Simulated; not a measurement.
# GeSb2Te4 (R3m): converging the G0W0 gap

Aim: see how the G0W0 gap of GeSb2Te4 (R3m) on PBE moves with empty bands and screening cutoff, and what each rung costs.

Main program and level: unnamed code; G0W0 on PBE, plane waves, PAW; PAW set soft_1.

## Step 1: The structure

The structure is trigonal, space group R3m (No. 160). The conventional cell has a = 4.309 Å, b = 4.309 Å, c = 41.691 Å, α = 90.00°, β = 90.00°, γ = 120.00°. Nearest to Ge lie 6 Te at 2.86 to 3.32 Å. Nearest to Sb lie 6 Te at 3.02 to 3.21 Å. Sb has 6 Te at 3.03 to 3.16 Å nearest. Te has 3 Ge at 2.86 Å nearest. Nearest to Te lie 3 Sb at 3.02 Å. Te has 6 Sb at 3.16 to 3.21 Å nearest. Farther neighbours and most contacts between anions are not listed.

As a file:

```cif
data_structure
_symmetry_space_group_name_H-M 'R3m:H'
_symmetry_Int_Tables_number 160
_cell_length_a 4.3095
_cell_length_b 4.3095
_cell_length_c 41.6912
_cell_angle_alpha 90.000
_cell_angle_beta 90.000
_cell_angle_gamma 120.000
_cell_volume 670.53
loop_
_atom_site_label
_atom_site_type_symbol
_atom_site_symmetry_multiplicity
_atom_site_Wyckoff_symbol
_atom_site_fract_x
_atom_site_fract_y
_atom_site_fract_z
_atom_site_occupancy
Ge1 Ge 3 a 0.33333 0.66667 0.23712 1
Sb1 Sb 3 a 0.33333 0.66667 0.09319 1
Sb2 Sb 3 a 0.66667 0.33333 0.33132 1
Te1 Te 3 a 0.66667 0.33333 0.20310 1
Te2 Te 3 a 0.00000 0.00000 0.13417 1
Te3 Te 3 a 0.66667 0.33333 0.04470 1
Te4 Te 3 a 0.00000 0.00000 0.28972 1
```

The cell and positions are those that the Materials Project relaxed with its own functionals (PBE, PBE+U or r2SCAN), kept fixed. Spin-orbit coupling is left out unless a step names it.

## Step 2: 168 empty bands, screening to 48 eV

Now the one-shot GW correction: screening in the RPA, then the self-energy of the levels asked for. This step takes PAW set soft_1 files.

File input.yaml:

```yaml
crystal:
  lattice:
    - [2.1547300807, 1.2440339921, 13.8970814052]
    - [-2.1547300807, 1.2440339921, 13.8970814052]
    - [0.0, -2.4880679842, 13.8970814052]
  atoms:
    - { symbol: Ge, position: [0.570457, 0.570457, 0.570457] }
    - { symbol: Sb, position: [0.426528, 0.426528, 0.426528] }
    - { symbol: Sb, position: [0.997988, 0.997988, 0.997988] }
    - { symbol: Te, position: [0.86977, 0.86977, 0.86977] }
    - { symbol: Te, position: [0.134165, 0.134165, 0.134165] }
    - { symbol: Te, position: [0.71137, 0.71137, 0.71137] }
    - { symbol: Te, position: [0.289721, 0.289721, 0.289721] }
kpoints:
  mp_grid: { grid: [4, 4, 4] }
hamiltonian:
  xc: pbe
  pseudopotentials: { kind: paw, paw: { folder: soft_1 } }
scf:
  occupations: { method: fixed }
gw:
  n_empty_bands: 168
  ecut_chi: 48
  qp_bands: [v2, c2]
  qp_kpoints: band_edges
  screening: { model: contour_deformation }
```

Launch:

```sh
$ dft run input.yaml --threads 2 --pin off --max-ram 73728MiB --backend cuda --events-out ev --progress --plain --runs-dir out --devices 1 --max-vram 13GiB
```

Numbers of over 12 decimals in the logs are rounded to 6 here.

Log:

```text
GPUs: using 1 of 1 available (devices: 1).
Engine: dft, x86_64-unknown-linux-gnu
Pseudopotentials: kind: paw
Pseudopotential: Ge, paw, valence charge 14, recommended cutoff 420 eV (normal), soft_1/Ge.paw
Pseudopotential: Sb, paw, valence charge 15, recommended cutoff 420 eV (normal), soft_1/Sb.paw
Pseudopotential: Te, paw, valence charge 16, recommended cutoff 420 eV (normal), soft_1/Te.paw
Functional definition: PBE
  parameter kappa = 0.804
  parameter beta = 0.066725
  exchange = pbe_x(kappa = kappa, mu = beta*pi^2/3)
  correlation = pbe_c(beta = beta)
device memory: the entry about to start is reckoned to put 4.2 GiB on a device that reports 46.7 GiB free (of which the cap on the GPU budget leaves the run 13.0 GiB)
GPU FFT provider: cuFFT
GPU libraries: cuBLAS 13.8.2, cuFFT 12.4.0, cuSOLVER 12.3.4
Crystal: 7 atoms, lattice volume = 223.512 Å³
Basis set: ecut = 420 eV, 4337 PW (Γ)
Bands: 65, of which v1, the nominal top of the filled ones, is band 54 counted from 1 (53 counted from 0)
Symmetry: 6 space group operations
Space group: R3m (ITA 160), of the structure as read, at distance tolerance 6.1e-5 Å
k-points: 13 of 64 (time reversal used)
Non-local potential: Ge, projectors of the file, l = 0: 2, l = 1: 2, l = 2: 3, l = 3: 1
Non-local potential: Sb, projectors of the file, l = 0: 2, l = 1: 2, l = 2: 2, l = 3: 1
Non-local potential: Te, projectors of the file, l = 0: 2, l = 1: 2, l = 2: 2, l = 3: 1
PAW form: soft (Blöchl's): semilocal exchange-correlation on the pseudo side does not see the compensation charge
PAW one-centre angular grid: Ge, 590 points (default); XC on 64 Gauss nodes
PAW one-centre angular grid: Sb, 590 points (default); XC on 64 Gauss nodes
PAW one-centre angular grid: Te, 590 points (default); XC on 64 Gauss nodes
Initial density: superposition of atomic densities (chi_scale 0.1, normalization cell, long waves kept (reshape's long-wave potential 0.10 eV rms))
Initial wavefunctions: pseudopotential atomic-orbital guess
GPU buffer pool allocated for 884736 grid points (all kernels)
GPU transforms: local potential and band sums: pruned to the plane-wave sphere, on 96×96×96
Functional: x = pbe(κ = 0.804, μ = 0.219515), c = pbe(β = 0.066725)
SCF iter   1: F=—  HF=-45185.349752 eV  |F-HF|=—  |Δ(HF+E_count)|=         —  Δρ=1.49e-2  dr2=1.91e0  ethr=3.10e-3  ⟨swp⟩=5.0  Hψ=2753  notcnv=0  defer=109
preconditioner: auto → Resta (q_TF=auto, 2.417 Å⁻¹)  ε∞=4.5  [insulator: Δε(μ)=0.449 eV  Ē_g=8.183 eV  n_scr=58 (ndim 8)  ℏωp=15.3 eV  f_vac=0.008  ε∞_Penn≈4.5]
SCF iter   2: F=—  HF=-45185.197010 eV  |F-HF|=—  |Δ(HF+E_count)|=   1.53e-1  Δρ=8.87e-3  dr2=5.55e-1  ethr=1.77e-3  ⟨swp⟩=2.7  Hψ=1037  notcnv=0  defer=107
SCF iter   3: F=—  HF=-45185.164235 eV  |F-HF|=—  |Δ(HF+E_count)|=   3.28e-2  Δρ=5.59e-3  dr2=1.45e-1  ethr=5.14e-4  ⟨swp⟩=2.8  Hψ=980  notcnv=0  defer=114
SCF iter   4: F=—  HF=-45185.158458 eV  |F-HF|=—  |Δ(HF+E_count)|=   5.78e-3  Δρ=2.13e-3  dr2=1.39e-2  ethr=1.34e-4  ⟨swp⟩=2.2  Hψ=924  notcnv=0  defer=117
SCF iter   5: F=—  HF=-45185.159994 eV  |F-HF|=—  |Δ(HF+E_count)|=   1.54e-3  Δρ=6.62e-4  dr2=8.33e-3  ethr=1.28e-5  ⟨swp⟩=2.8  Hψ=1001  notcnv=0  defer=117
SCF iter   6: F=—  HF=-45185.159724 eV  |F-HF|=—  |Δ(HF+E_count)|=   2.70e-4  Δρ=2.65e-4  dr2=2.66e-4  ethr=7.72e-6  ⟨swp⟩=2.0  Hψ=857  notcnv=0  defer=117
SCF iter   7: F=—  HF=-45185.159884 eV  |F-HF|=—  |Δ(HF+E_count)|=   1.60e-4  Δρ=1.05e-4  dr2=3.97e-5  ethr=2.46e-7  ⟨swp⟩=2.0  Hψ=1109  notcnv=0  defer=107
SCF iter   8: F=—  HF=-45185.159923 eV  |F-HF|=—  |Δ(HF+E_count)|=   3.92e-5  Δρ=4.14e-5  dr2=5.32e-6  ethr=3.67e-8  ⟨swp⟩=2.0  Hψ=1158  notcnv=0  defer=57
SCF iter   9: F=—  HF=-45185.159928 eV  |F-HF|=—  |Δ(HF+E_count)|=   4.59e-6  Δρ=1.46e-5  dr2=5.62e-7  ethr=4.92e-9  ⟨swp⟩=2.0  Hψ=1218  notcnv=0  defer=59
SCF iter  10: F=-45185.159929 eV  HF=-45185.159929 eV  |F-HF|=1.02e-7  |Δ(HF+E_count)|=   8.07e-7  Δρ=5.23e-6  dr2=6.34e-8  ethr=9.26e-11  ⟨swp⟩=14.3  Hψ=4160  notcnv=0
SCF 1 converged in 10 iterations: F = -45185.159929 eV  dr2 = 6.34e-8
  greatest PAW one-centre occupation: 0.998 electrons in one spin orbital (limit 2), on the Ge atom at site 0 (counted from 0), in its partial waves of l = 2
device memory: the entry about to start is reckoned to put 4.7 GiB (of the 4.8 GiB reckoned in all, the device holds 0.1 GiB already) on a device that reports 46.6 GiB free (of which the cap on the GPU budget leaves the run 12.9 GiB)
NSCF: frozen V_eff on 13 k-points
the band table was solved once the SCF had ended and its energy, with any forces and stress, was formed, with the checks that follow a solve (3668 applications of the Hamiltonian). They found nothing against the state; the energy, forces and stress were not computed again (output.eigenvalues in the input reference)
device memory: the entry about to start is reckoned to put 3.7 GiB on a device that reports 46.7 GiB free (of which the cap on the GPU budget leaves the run 13.0 GiB)
NSCF: frozen V_eff on 13 k-points
G₀W₀ screening: q 1/13
[... further progress lines ...]
device memory: the entry about to start is reckoned to put 1.6 GiB on a device that reports 43.2 GiB free (of which the cap on the GPU budget leaves the run 13.0 GiB)
NSCF: frozen V_eff on 1 k-points
device memory: the entry about to start is reckoned to put 1.6 GiB on a device that reports 43.0 GiB free (of which the cap on the GPU budget leaves the run 13.0 GiB)
NSCF: frozen V_eff on 1 k-points
device memory: the entry about to start is reckoned to put 1.6 GiB on a device that reports 43.0 GiB free (of which the cap on the GPU budget leaves the run 13.0 GiB)
NSCF: frozen V_eff on 1 k-points
SCF converged after 10 iterations
Free energy (F): -45185.159929 eV
Harris-Foulkes:  -45185.159929 eV  (|F-HF|=1.02e-7)
Internal energy: -45185.159929 eV  (E = F + TS)
E sigma→0 (E₀):  -45185.159929 eV
Fermi energy:    8.787930 eV
--- Per-component energies (eV) ---
  E_band       = -1568.085043
  E_kinetic    = 1099.004704
  E_local      = -12150.322224  (includes V_loc(G=0)·N_el)
  E_nonlocal   = 1250.495456
  E_hartree    = 5725.120671
  E_xc         = -759.049314
  E_vxc        = -653.205903  (∫ρ·V_xc dr)
  E_paw        = -29771.062102  (= ΣΔE_a)
  E_vpaw       = -2564.295253  (= ΣTr[D̂ρ^β])
  E_aug_tail   = 0.000646  (compensation charges beyond the density's cutoff)
  E_ewald      = -10579.347766
  E_smearing   = -0.000000  (= −TS)
  E_closure    = 0.000000  (closes the sum)
  Σ components = -45185.159929   (vs F -45185.159929, Δ=0.00e0)
--- Band table (eV; the first three rows and the last of 13) ---
  k-point 0: bands = [... 50 lower, 7.5097, 7.5097, 7.8538, 8.7055, 9.2994, 9.2994, 9.3196, 10.1213, ... 7 higher]
  k-point 1: bands = [... 50 lower, 7.1409, 7.5153, 8.0116, 8.2396, 9.7485, 9.7993, 10.1642, 10.7113, ... 7 higher]
  k-point 2: bands = [... 50 lower, 7.0901, 7.2406, 7.4883, 7.7816, 9.5347, 9.7710, 10.0037, 10.6713, ... 7 higher]
  k-point 12: bands = [... 50 lower, 7.6283, 7.6283, 7.6347, 8.7879, 9.1943, 9.1943, 9.2575, 10.2489, ... 7 higher]
--- G₀W₀: contour deformation, 7 samples at zero and on the imaginary axis and 1 off it, 64 q-points, 168 empty bands' worth ---
  eigenvalues of the whole cell's RPA ε∞ on this k-mesh (on a slab, of 1 + 4πα/V) = 41.4853, 41.4853, 41.9961; static W/v taken at q = 0 is 0.025773
  gw.qp_kpoints: band_edges: 11 of 13 stored k-points solved, in 1 pass; an edge of the gap read off the rows below is read off those points alone
    valence top: of the k-points left out ik 4 came nearest to being solved in a further pass, in band 54 (counted from 1, as in the quasiparticle table): it holds the edge there only if its correction is more favourable than any solved in that band by at least 0.729 eV; those differ by 0.122 eV
    conduction bottom: of the k-points left out ik 4 came nearest to being solved in a further pass, in band 55 (counted from 1, as in the quasiparticle table): it holds the edge there only if its correction is more favourable than any solved in that band by at least 0.746 eV; those differ by 0.098 eV
    ik  band        ε_KS         Σx   Σc(E_QP)       V_xc       Z   E_QP_lin       E_QP  E_QP is
     0    53      7.8538   -14.2681     0.5493   -14.0202  0.7558     8.1574     8.1552  root
     0    54      8.7055   -13.0969    -0.0822   -13.4337  0.7446     8.9587     8.9601  root
     0    55      9.2994   -10.1583    -2.5917   -13.0530  0.7374     9.6092     9.6024  root
     0    56      9.2994   -10.1583    -2.5917   -13.0530  0.7374     9.6092     9.6024  root
     1    53      8.0116   -14.2011     0.8338   -13.5435  0.7297     8.1867     8.1878  root
     1    54      8.2396   -13.7105     0.6866   -13.1934  0.7259     8.4083     8.4091  root
     1    55      9.7485   -10.7132    -2.6372   -13.7074  0.7306    10.1168    10.1054  root
     1    56      9.7993   -10.4243    -2.7065   -13.4734  0.7325    10.1512    10.1419  root
     2    53      7.4883   -14.2113     1.2652   -13.0652  0.7173     7.6064     7.6073  root
     2    54      7.7816   -14.0980     0.7714   -13.4969  0.7343     7.9506     7.9518  root
     2    55      9.5347    -9.3491    -2.5834   -12.1953  0.7561     9.8000     9.7975  root
     2    56      9.7710    -9.8876    -2.8373   -13.0284  0.7278    10.0807    10.0744  root
     3    53      7.7720   -14.1273     1.0807   -13.1877  0.7254     7.9125     7.9131  root
     3    54      8.3665   -14.5085     0.7236   -13.9995  0.7327     8.5789     8.5811  root
     3    55      9.6043    -9.9515    -2.6722   -12.9485  0.7419     9.9358     9.9291  root
     3    56      9.8628   -10.3750    -2.7716   -13.4891  0.7292    10.2146    10.2052  root
     6    53      7.4659   -15.1557     1.5811   -13.6625  0.7240     7.5535     7.5538  root
     6    54      8.3512   -14.0808     0.4976   -13.7738  0.7416     8.5408     8.5419  root
     6    55      9.1710    -9.8551    -2.4072   -12.5654  0.7565     9.4781     9.4742  root
     6    56      9.6806    -9.8824    -2.6800   -12.8697  0.7428     9.9935     9.9880  root
     7    53      7.7660   -14.4487     0.6952   -14.0352  0.7460     8.0466     8.0477  root
     7    54      8.7461   -12.8486    -0.2504   -13.3711  0.7469     9.0170     9.0183  root
     7    55      9.2436   -10.0704    -2.5701   -12.9389  0.7398     9.5479     9.5420  root
     7    56      9.2436   -10.0704    -2.5701   -12.9389  0.7398     9.5479     9.5420  root
[...]
11    53      8.0763   -14.7135     0.8900   -14.0022  0.7401     8.2541     8.2550  root
    11    54      8.3027   -14.7368     0.8521   -14.0748  0.7412     8.4919     8.4929  root
    11    55      9.6791    -9.7281    -2.6493   -12.6878  0.7482     9.9941     9.9895  root
    11    56      9.7447    -9.6277    -2.7717   -12.7200  0.7488    10.0710    10.0653  root
    12    53      7.6347   -14.6963     0.9278   -14.0153  0.7328     7.8789     7.8815  root
    12    54      8.7879   -12.5753    -0.4275   -13.2939  0.7491     9.0778     9.0790  root
    12    55      9.1943   -10.0003    -2.5520   -12.8477  0.7416     9.4944     9.4896  root
    12    56      9.1943   -10.0003    -2.5520   -12.8477  0.7416     9.4944     9.4896  root
```

Elapsed: 75 s, on 1 × NVIDIA H100 80GB HBM3 (shared by 6 runs) with 2 threads of AMD EPYC 7R13 (Zen 3), shared host; peak memory 1.6 GiB; 1.8 min of CPU time.

In the SCF lines HF is the Harris–Foulkes energy and dr2 the Hartree energy of the density residual, in eV; the loop may stop once dr2 is under the threshold and the program's other checks hold. Hψ counts applications of the Hamiltonian.

Numbers from this step:

* bands summed: 222
* RPA ε∞ on this mesh (eigenvalues): 41.49, 41.49, 42.00
* plane waves in the screening matrix: 183
* q-points in the mesh: 64
* G0W0 gap on the mesh: 0.3952 eV
* k of the valence top: -0.5, -0.5, -0.5
* k of the conduction bottom: 0, -0.5, -0.5
* starting gap on the mesh: 0.3831 eV
* Z at the valence top: 0.7491
* Z at the conduction bottom: 0.7565
* least direct G0W0 gap on the computed points: 0.4106 eV

The gap on the mesh goes from 0.38 eV to 0.40 eV, a correction of +0.01 eV. Between the two edge states, bare exchange in place of the xc potential would open the gap by 1.99 eV, and correlation takes back 1.98 eV.

(Continued in part 2 of 2.)

[Paths, hosts, dates, memory and timing lines, banners, echoed tables and standing remarks are left out of the program output.]

[Logs are printed without paths, hosts, clocks, repeated set-up lines and the standing remarks that a program may print on its own settings, such as how far it seeks lower states.]

[Runs of the session that timed out or met a known fault of the program may be left out.]

[Cells called generated may have been cut or substituted from an entry of the Crystallography Open Database or the Materials Project.]

[Hosts, paths, dates, database ids (printed as entryN), source tags and the programs' standing remarks are cut or masked in the printed files.]
